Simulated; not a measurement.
# O-17 NMR of the central transition in SiO2 at a changed volume

Cell: a refined structure from the COD, relaxed with PBE at fixed cell and then changed (volume scaled by 1.04, ions relaxed).

```
Si O
1.0
     4.98106    0.00000    0.00000
    -2.49053    4.31372    0.00000
     0.00000    0.00000    5.47957
Si O
3 6
Direct
  0.47249 0.00000 0.66667
  0.00000 0.47249 0.33333
  0.52751 0.52751 0.00000
  0.41303 0.26310 0.78859
  0.73690 0.14993 0.45526
  0.85007 0.58697 0.12193
  0.26310 0.41303 0.21141
  0.14993 0.73690 0.54474
  0.58697 0.85007 0.87807
```

Atom numbers follow the list; atoms alike are taken as one site, whose name carries the number of the first.

Level of theory: DFT, PBE, plane waves and PAW, scalar-relativistic, 420 eV cutoff, Γ-centred 7×7×6 k-points, Fermi–Dirac smearing 0.02 eV.

O-17 has I = 5/2 and Q = -25.58 mb (Pyykkö 2018); at 23.5 T its Larmor frequency is ν₀ = 135.7 MHz. Only the quadrupole interaction is simulated: positions count from each site's isotropic chemical shift, and J coupling is left out, as are shift anisotropy and dipolar coupling, which fast spinning averages.

Simulated pattern of one O site (fast magic-angle spinning, Gaussian broadening 0.09 kHz):

(offset (kHz), height): (-4.169, 0), (-4.039, 1), (-3.909, 7), (-3.779, 7), (-3.649, 7), (-3.519, 7), (-3.389, 8), (-3.259, 8), (-3.129, 8), (-2.999, 8), (-2.869, 9), (-2.739, 22), (-2.609, 46), (-2.479, 57), (-2.349, 87), (-2.219, 74), (-2.089, 59), (-1.959, 54), (-1.829, 52), (-1.699, 51), (-1.569, 51), (-1.439, 52), (-1.309, 54), (-1.179, 58), (-1.049, 65), (-0.919, 82), (-0.790, 100), (-0.660, 73), (-0.530, 62), (-0.400, 42), (-0.270, 2), (-0.140, 0)

**Question.** Which |C_Q| and η does the pattern imply?

**Answer.** The pattern spans 3.63 kHz before broadening and its centre of gravity is at -1.61 kHz, which fixes P_Q; the places of the horns and steps fix η. That gives P_Q = 6.03 MHz, |C_Q| = 5.99 MHz and η = 0.20. The sign of C_Q can't be read from the pattern.

At O V_zz runs parallel to the line that joins its two neighbours (within 1°).

The relaxation (6 steps) took 22 s of wall time (75 s of CPU time) and 0.57 GiB at its peak, on 4 threads of Intel Xeon Platinum 8259CL CPU @ 2.50GHz (Skylake/Cascade Lake) (x86_64; 16 cores open to the job, memory cap 8.0 GiB, no GPU), a shared host with a load of 0.7 a core.
